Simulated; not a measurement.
**Structures of Cs3Nb: which is lowest?**

Plane-wave DFT with scalar-relativistic PAW potentials, cutoff 420 eV, Γ-centred meshes chosen by cell and gap, Gaussian smearing with energies taken to zero width. Every cell was relaxed (cell and atoms) in a run of its own, within the symmetry of its start. Functional: PBE.

Relaxed structures (starts from databases or built by putting these elements on another compound's sites):
A. I4/mmm, 4 atoms in the computed cell, a = 6.315 Å, c = 11.099 Å; sites (symmetry × multiplicity) Cs -4m2 × 4 + 4/mmm × 2, Nb 4/mmm × 2; start: built
B. Fm-3m, 4 atoms in the computed cell, a = 9.589 Å; sites (symmetry × multiplicity) Cs -43m × 8 + m-3m × 4, Nb m-3m × 4; start: built
C. Pm-3m, 4 atoms in the computed cell, a = 6.081 Å; sites (symmetry × multiplicity) Cs 4/mm.m × 3, Nb m-3m × 1; start: built

Question: Rank them by energy. Could pressure change the order?

Answer:
| structure | group | E − E(lowest) (meV/atom) | V (Å³/atom) | gap on mesh (eV) |
| --- | --- | --- | --- | --- |
| B | Fm-3m | 0.0 | 55.10 | 0.00 |
| A | I4/mmm | 1.8 | 55.32 | 0.00 |
| C | Pm-3m | 35 | 56.22 | 0.00 |

B and A are level within the 5 meV/atom that separate runs leave open. The two lowest differ in volume by under 3 %, too little for a first-order estimate of what pressure does to that pair (other pairs aren't weighed here). Other structures may lie lower than all of these, and vibrations aren't counted.

Spin-orbit coupling is left out, which matters for the bands of heavy elements.

Time and hardware: 3 timed runs behind this (PBE cell relaxation; inputs of 4 atoms) took 16 to 67 s of wall time each, on one thread of AMD EPYC 7B13 (Zen 3) or Intel Xeon Platinum 8259CL (Skylake/Cascade Lake). Launch command: `dft run input.yaml --threads 1 --pin off --max-ram 2560MiB --backend cpu --events-out ev --progress --plain --runs-dir out`. The hosts were shared with other jobs. The program was a development build.
